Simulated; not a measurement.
Structure optimisation: niobium, omega (AlB2-type)

Computed with an electronic-structure code, DFT, PBEsol, plane waves (420 eV) with PAW, scalar-relativistic. (PAW data from PBE, frozen cores regenerated.)

k-point mesh 8×8×11, Fermi-Dirac smearing 0.1 eV, no spin polarisation. Cell and atoms relax.

Starting structure:

```yaml
crystal:
  lattice:
    - [4.665877109, 0.0, 0.0]
    - [-2.3329385545, 4.0407681073, 0.0]
    - [0.0, 0.0, 2.8601826678]
  atoms:
    - { symbol: Nb, position: [0.0, 0.0, 0.0] }
    - { symbol: Nb, position: [0.3333333333, 0.6666666667, 0.5] }
    - { symbol: Nb, position: [0.6666666667, 0.3333333333, 0.5] }
hamiltonian:
  xc: pbesol
  pseudopotentials:
    kind: paw
    paw:
      Nb: "pseudopotentials/Nb.paw"
basis:
  ecutwfc: 420
  fft_grid_basis: typed
kpoints:
  mp_grid: { grid: [8, 8, 11], shift: [0, 0, 0] }
magnetization:
  spin_polarized: false
scf:
  occupations: { method: fermi_dirac, width: 0.1 }
relax:
  max_steps: 60
  f_tol: 0.01
  cell: {}
```

Task: The pressure at the start is -0.7 GPa. By how much does the volume change?

Result: From 17.98 to 17.85 Å³ per atom, -0.7 %. The final cell has a = 4.826 Å, c = 2.656 Å (c/a = 0.550).

Task: How much energy does the relaxation gain?

Result: 105.2 meV per atom.

Time and hardware: the PBEsol relaxation behind this (3 atoms in its input) took 11 s (wall time) on 2 threads of Arm Neoverse V1. The host was shared with other jobs. The program was a development build.
